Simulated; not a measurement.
**Notes on Ge**

```
Ge
1.0
    -0.00461    3.65596    0.00404
     3.64565   -0.00461    0.00152
     1.81933    1.82250   -2.88165
Ge
2
Direct
  0.45433 0.42514 0.15873
  0.94622 0.99643 0.99743
```

Method: r2SCAN, no spin polarisation; PAW, plane waves to 500 eV, 6×6×6 (shifted by 0, 0.5, 0 steps) mesh, methfessel-paxton occupations (width 0.0256 eV), atoms fixed.

Problem. Which atom feels the largest force, and which way?

Solution. The largest is on Ge1 (and as large on other atoms): 1.09 eV/Å, components (-0.22, -1.06, -0.14). It makes 142° with the line to a nearest neighbour, Ge2 at 2.38 Å, pointing away from it.

Problem. Metal or insulator?

Solution. It is a metal, with about 0.9 states/eV a cell as the mean within 0.25 eV of the Fermi level, mostly Ge p (86 %).

Problem. What do density and ELF say about some of the short contacts?

Solution. Ge–Ge at 2.38 Å: least valence density 0.54 e/Å³ and ELF 0.71 there. Both are smooth PAW fields, read partly inside the augmentation spheres.

Problem. Is the cell too large or too small?

Solution. The pressure is 7.0 GPa (compression positive), so with the atoms held at these fractions the cell would first expand; the forces are large, so a full relaxation may end otherwise. The principal stresses 1.8, 7.9, 11.3 GPa differ, so its shape would change too.

Origin: a known structure type with other elements, at an estimated volume, so it need not be a known compound. Caveats: the k mesh is coarse if the cell is a metal.

The run behind this (2 atoms in its input) took 51 s on one thread (processor not recorded). The program was a development build.
